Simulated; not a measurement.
# La₄Hf₂O: a bulk modulus from differences

The cell was found from a proposed guess, not taken from experiment.

Method: DFT PBE, scalar-relativistic, plane waves, PAW. The final run on the 7-atom cell used 420 eV, a Γ-centred 10×10×2 mesh, 0.10 eV smearing and no spin polarisation.

```
La Hf O
1.0
     3.49986    0.00000    0.00000
     0.00000    3.49986    0.00000
     0.00000    0.00000   15.31311
La Hf O
4 2 1
Direct
  0.50000 0.50000 0.19085
  0.50000 0.50000 0.80915
  0.00000 0.00000 0.00000
  0.50000 0.50000 0.50000
  0.00000 0.00000 0.65403
  0.00000 0.00000 0.34597
  0.50000 0.50000 0.00000
```

The cell was set to several volumes, with shape and atoms relaxed at each where symmetry leaves them free. Pressure is positive in compression, and energies count from the lowest row. No row has a gap on its mesh.

```
row  V (Å³/atom)  P (GPa)  ΔE (meV/atom)
  1       23.580     8.70           75.3
  2       24.384        ?              ?
  3       25.188     3.47           16.0
  4       25.992     1.58            3.9
  5       26.796     0.01            0.0
  6       27.600    -1.14            2.9
  7       28.404    -1.95           10.5
  8       29.475    -2.69           25.4
```

Task: Find B = −V·ΔP/ΔV from rows 4 and 6 and from rows 1 and 3, and from the two its slope B′ and its value B0 at zero pressure.

Result: Rows 4 and 6 give −(25.992 + 27.600)/2 × (-1.14 − (1.58))/(27.600 − 25.992) = 45.3 GPa at a mean pressure of 0.22 GPa. Rows 1 and 3 give −(23.580 + 25.188)/2 × (3.47 − (8.70))/(25.188 − 23.580) = 79.3 GPa at a mean pressure of 6.08 GPa. So B′ = (79.3 − 45.3)/(6.08 − (0.22)) = 5.80 and B0 = 45.3 − 5.80 × (0.22) = 44.0 GPa. A third-order Birch–Murnaghan fit to all the energies gives B0 = 41.6 GPa and B′ = 8.1.

Task: Estimate the pressure and energy of row 2.

Result: From row 5, V0 = 26.796 × (1 + (0.01)/44.0) = 26.802 Å³/atom. Murnaghan's form P = (B0/B′)·[(V0/V)^B′ − 1] gives (44.0/5.80) × [(26.802/24.384)^5.80 − 1] = 5.54 GPa; the computed pressure is 5.87 GPa, so the estimate is off by -0.33 GPa. The work of compression from row 3, with the mean of the two pressures, gives ΔE = 16.0 + (5.54 + 3.47)/2 × (25.188 − 24.384)/160.2 × 1000 = 38.6 meV/atom (1 eV/Å³ = 160.2 GPa); the computed value is 39.0 meV/atom.

These runs have no spin–orbit coupling, which can matter for Hf. All volumes keep the k mesh of the relaxed cell. A later test with randomly moved atoms came back to the same energy, though modes that don't fit the test's cell weren't probed.

Wall-clock times with 7 atoms in the input, where recorded: PBE cell relaxation (2 runs), 2.3 to 4.2 min each; PBE fixed-volume relaxation (7 runs), 2.2 to 5.3 min each. They ran on one thread of Intel Xeon at 2.7 GHz. Launch command: `dft run input.yaml --threads 1 --pin off --max-ram 2560MiB --backend cpu --events-out ev --progress --plain --runs-dir out`. The times give a sense of scale, and aren't a controlled comparison. The hosts were shared with other jobs. The program was a development build.
